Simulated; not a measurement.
Computed with DFT PBE, scalar-relativistic, plane waves, PAW. Settings: cutoff 420 eV, Γ-centred meshes spaced at most about 0.3 Å⁻¹, and about 0.25 Å⁻¹ or finer for metals (2π included), Gaussian smearing. No spin polarisation in the final relaxations.

These are static total energies at zero pressure. All come from trial cells, and lower structures may exist.

Problem. Order these relaxed structures of Zr₂Si₂C by energy, lowest first, with the energy over the lowest of them.
1.

```xyz
10
Lattice="3.8686 0.0000 0.0000 -1.3898 5.7992 0.0000 -0.7594 -1.8157 7.5574" Properties=species:S:1:pos:R:3 pbc="T T T"
Zr   -0.2478    3.5057    4.4693
Zr    1.1784   -0.2710    7.4868
Zr    1.9671    0.4778    3.0881
Zr    0.5410    4.2545    0.0706
Si    0.0677   -0.2837    1.3761
Si    1.7642    1.6623    5.6100
Si    1.6516    4.2672    6.1813
Si   -0.0448    2.3212    1.9474
C    -0.0209    4.2193    2.3286
C     1.7402   -0.2358    5.2288
```

2.

```xyz
5
Lattice="-1.5885 3.4111 3.6719 1.5885 -3.4111 3.6719 1.5885 3.4111 -3.6719" Properties=species:S:1:pos:R:3 pbc="T T T"
Zr    1.5885    0.0000    1.6583
Zr    0.0000    3.4111    2.0137
Si    0.0000    1.2384    3.6719
Si    1.5885    2.1727    0.0000
C     0.0000    0.0000    0.0000
```

3.

```xyz
5
Lattice="4.5445 0.0000 0.0000 0.0000 3.1712 0.0000 -1.0929 0.0000 5.3910" Properties=species:S:1:pos:R:3 pbc="T T T"
Zr    0.1111    1.5856    1.2175
Zr    1.2924    0.0000    4.0729
Si    3.5630    1.5856    3.9233
Si    2.3214    0.0000    1.4270
C     3.6136    0.0000    2.8367
```

4.

```xyz
5
Lattice="3.5157 0.0000 0.0000 -1.7578 3.0447 0.0000 0.0000 0.0000 7.4220" Properties=species:S:1:pos:R:3 pbc="T T T"
Zr    0.0000    2.0298    6.1809
Zr    1.7578    1.0149    1.2411
Si    0.0000    2.0298    3.1520
Si    1.7578    1.0149    4.2700
C     0.0000    0.0000    0.0000
```

Solution. 4 (0 meV/atom), 3 (263 meV/atom), 2 (346 meV/atom), 1 (444 meV/atom). Forms: 4 P-3m1; 3 Pm; 2 Immm; 1 P-1. Counting C or Si atoms around Zr (for each partner element, those within 1.25 times its shortest distance or 1.15 times the sum of covalent radii, where it is the nearest in units of that sum or under 1.3; a slash parts the counts of unlike sites): cell 4 has Zr 7; cell 3 has Zr 8; cell 2 has Zr 8; cell 1 has Zr 7/8. Cell 4 holds Si–Si nets (shortest 2.32 Å); cell 2 holds Si–Si pairs (shortest 2.48 Å) (bonds between like non-metal atoms; other contacts aren't counted).

With atoms moved at random, P-3m1 came back. Other cells relaxed within their symmetry can be saddle points. Some structure types and database cells were kept out of the candidates from the start, so a known form may be missing.

Cost: 4 of the runs behind this (PBE cell relaxation; inputs of 5 to 10 atoms) needed 30 s to 4.2 min of wall time each, on one thread of AMD EPYC 9R45 (Zen 5). Launch command: `dft run input.yaml --threads 1 --pin off --max-ram 2560MiB --backend cpu --events-out ev --progress --plain --runs-dir out`. The hosts were shared, and the program was a development build.
